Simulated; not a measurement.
The calculation used DFT PBE, scalar-relativistic, plane waves, PAW, and for the lanthanide a 4f-in-core norm-conserving potential. All cells share a 690 eV cutoff and Γ-centred k meshes spaced at most about 0.3 Å⁻¹ (about 0.25 or finer for metals, 2π included). No spin polarisation.

Each guess is relaxed in cell and atoms at zero pressure, on a coarse mesh first where it starts far from rest and then on a converged one. The steps can't lower the symmetry of the start, but it can rise. Energies are static (0 K, no zero-point motion).

Two unrelaxed guesses for TbBe₂H₂:

Guess 1.

```
CELL_PARAMETERS angstrom
2.38086 -2.73547 0.00000
2.38086 2.73547 0.00000
0.00000 0.00000 4.41668
ATOMIC_POSITIONS crystal
Tb 0.50000 0.50000 0.50000
Be 0.00000 0.50000 0.00000
Be 0.50000 0.00000 0.00000
H 0.21524 0.78476 0.00000
H 0.78476 0.21524 0.00000
```

Guess 2.

```
CELL_PARAMETERS angstrom
2.68818 0.00000 0.00000
-1.34409 2.32803 0.00000
0.00000 0.00000 5.32706
ATOMIC_POSITIONS crystal
Tb 0.00000 0.00000 0.50000
Be 0.33333 0.66667 0.00000
Be 0.66667 0.33333 0.00000
H 0.00000 0.00000 0.27987
H 0.00000 0.00000 0.72013
```

**Question.** Where do they end, and which end is lower?

**Answer.** Guess 1 ends lower, by 0.46 eV/atom. Guess 1: Cmmm at 11.5 Å³/atom → Cmmm at 11.9 Å³/atom; Guess 2: P6/mmm at 6.7 Å³/atom → P6/mmm at 11.8 Å³/atom. Counting H atoms around Be and Tb (those within 1.25 times the shortest such distance or 1.15 times the sum of covalent radii, 1.27 where that leaves under three; the shortest distance is added where it exceeds 1.18 times the sum of covalent radii), the end of guess 1 has Tb 4, Be 2 and the end of guess 2 has Tb 2, Be 6 from 2.2 Å. The end of guess 2 holds H–H pairs (shortest 0.86 Å); in the end of guess 1 the shortest H–H distance is 2.16 Å. End of guess 1. Conventional cell: a = 4.407 Å, b = 6.777 Å, c = 3.970 Å. Tb has 4 H at 2.26 Å and 8 Be at 2.83 Å; Be has 2 H at 1.69 Å, 2 Be at 2.20 Å, 4 H at 2.76–2.80 Å and 4 Tb at 2.83 Å; around H lie 2 Be at 1.69 Å, 2 H at 2.16–2.25 Å and 2 Tb at 2.26 Å. End of guess 2. Conventional cell: a = 3.729 Å, c = 4.891 Å. Tb has 2 H at 2.02 Å; Be is surrounded by 3 Be at 2.15 Å and 6 H at 2.20 Å; H has 1 H at 0.86 Å, 1 Tb at 2.02 Å and 6 Be at 2.20 Å.

Ends held by symmetry can be saddle points. Neither end is the lowest form computed: that has space group P-3m1 (No. 164) and lies 0.38 eV/atom below the better end. Even the lowest of the cells shown lies +0.16 eV/atom against the elements. With hydrogen, zero-point motion can shift such differences by 10 meV/atom or more. Some types were kept out of the candidates beforehand, so the set may lack a known form.

The lanthanide is trivalent by construction, without f bands, f moments or other valences. The reference runs of the other elements, and any phases without the lanthanide, used 420 eV, which shifts energies against them by under 10 meV/atom. The lanthanide's reference is the lowest of its hcp, dhcp and fcc cells.
